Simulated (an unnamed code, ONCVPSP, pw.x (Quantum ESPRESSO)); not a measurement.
# Equation-of-state test of one ONCV potential (Pt (Z = 78))

| Item | Value |
| --- | --- |
| Element | Pt |
| Generator | ONCVPSP 4.0.1.1 (patched build) |
| Type | optimised norm-conserving Vanderbilt (ONCV) |
| Functional | LDA (Perdew-Wang 92) |
| Relativity | scalar-relativistic |
| Frozen core | [Kr] 4d10 4f14 |
| Valence charge | 18 |
| Reference configuration | 5s2 5p6 5d9 6s1 |
| Partial waves | 5s+6s: rc 1.80 bohr, ncon 4, nbas 7, qcut 6.8 1/bohr, 2 projectors; 5p: rc 1.52 bohr, ncon 4, nbas 8, qcut 9.7 1/bohr, 1 projector; 5d: rc 1.95 bohr, ncon 4, nbas 9, qcut 9.5 1/bohr, 3 projectors, debl 1.6 Ha |
| Local potential | polynomial inside 1.15 bohr (lpopt 4, dvloc0 2 Ha) |
| Core correction | Teter function, fcfact 4.5, rcfact 1.35 |

Atomic tests: cutoffs needed: 31 Ha and 37 Ha (the cutoffs (Ha) at which the residual kinetic energy of the hardest occupied pseudo-wave falls to 1 and 0.1 mHa per electron); ghost test: no bound ghost flagged; no localised positive-energy state flagged; largest excitation error: -716 meV (all-electron minus pseudo) for 5s1 5p6 5d9 6s1, out of 4 test configurations.

Crystal test: bcc Pt in pw.x 7.5, no spin, 15³ k-points, Fermi–Dirac smearing 0.01 Ry, cutoffs 85/340 Ry. The reference is all-electron LAPW (unnamed code) with the same functional, mesh and smearing; V0 and B0 come from Birch–Murnaghan fits to the pressures at five volumes. Errors are pseudo minus all-electron; Δ is the rms difference of the E(V) curves that follow from these fits, minima aligned, over ±6 % about the mean V0. Mesh and smearing are coarse, so the numbers serve the comparison and aren't converged zero-temperature values; the lattice is a test structure that the element need not adopt.

All-electron: a0 = 3.102 Å (V0 = 14.93 Å³/atom), B0 = 293.0 GPa.

Problem. How far does the potential miss the all-electron equation of state?

Solution. mean pressure error (GPa): -4.87; a0 (Å): 3.085; a0 error (%): -0.56; B0 error (%): +3.6; Δ (meV/atom): 16.4. This is a poor potential for the solid.

```
V (Å³/atom)  P all-electron (GPa)  P pseudo (GPa)
     14.265                 15.08            9.38
     14.641                  6.06            0.82
     15.016                 -1.65           -6.48
     15.391                 -8.22          -12.68
     15.767                -13.80          -17.94
```

Problem. At the middle volume, how do free energy and pressure move when the wave cutoff is lowered (ecutrho kept at four times it)?

Solution.

```tsv
cutoff (Ry)	shift of F (meV/atom)	shift of P (GPa)
38	+2902.8	-69.79
51	+741.5	-33.12
68	+53.1	-4.71
```

The run at the middle volume (120 k-points, 8 iterations) took about 59 s on one core of a shared host (Neoverse-N1, 64 threads, 124 GiB, load 54).
